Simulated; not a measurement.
In₂O₃ — ¹¹⁵In nuclear quadrupole resonance

Cell: a structure deposited in the COD, ions relaxed with PBE at fixed cell.

Space group Ia-3 (No. 206); a = 10.1200 Å.

| site | Wyckoff | site symmetry | x | y | z |
| --- | --- | --- | --- | --- | --- |
| In1 | 8b | .-3. | 0.2500 | 0.2500 | 0.2500 |
| In5 | 24d | 2.. | 0.9662 | 0.0000 | 0.2500 |
| O | 48e | 1 | 0.1186 | 0.1089 | 0.3453 |

One atom of each set is listed; the run and its k-mesh use a cell of 40 atoms with edges of 8.76, 8.76, 8.76 Å.

Computed with an electronic-structure code: DFT, PBE, plane waves and PAW (field gradients read without the response of the frozen cores, which leaves them typically 4 to 6 % off), scalar-relativistic, 420 eV cutoff, Γ-centred 3×3×3 k-points, Fermi–Dirac smearing 0.02 eV.

¹¹⁵In: I = 9/2, Q = 772.0 mb (year-2017 value). Static lattice, zero field.

Question: Predict the zero-field ¹¹⁵In lines of each site.

Answer: For I = 9/2 and η = 0 the lines are |C_Q|/24 times 1, 2, 3 and 4; η shifts the lowest up most. At large η the states mix, and weaker lines appear at sums of the main ones; lines under 5 % of the strongest are left out.

```json
{"site": "In1", "atoms": "4", "V_zz (10²¹ V/m²)": "7.60", "C_Q (MHz)": "142", "η": "0.00", "line frequencies (MHz)": "5.91, 11.8, 17.7, 23.6"}
{"site": "In5", "atoms": "12", "V_zz (10²¹ V/m²)": "4.74", "C_Q (MHz)": "88.5", "η": "0.92", "line frequencies (MHz)": "8.67, 9.37, 12.7, 13.7, 18.0"}
```

Question: And for 113In (I = 9/2, Q = 761.0 mb) on In1?

Answer: C_Q scales with Q to 140 MHz, with lines at 5.83, 11.7, 17.5, 23.3 MHz.

An axis of threefold or higher order runs through In1, so V_zz lies along it and η is zero.

At this cell the PBE pressure is 8 GPa, so with PBE the cell would grow if it were relaxed. Without spin–orbit coupling (the program notes it for In) the gradients can shift by some per cent, and by up to a factor of two, as the program warns. The database positions were far from equilibrium, so the relaxed structure may not be the compound's real one.

Hardware: 1 thread of Intel Xeon Platinum 8259CL CPU @ 2.50GHz (Skylake/Cascade Lake) (x86_64; 16 cores open to the job, memory cap 3.0 GiB, no GPU), a shared host with a load of 0.4 a core. Wall time 82 s, CPU time 82 s, peak memory 1.1 GiB.
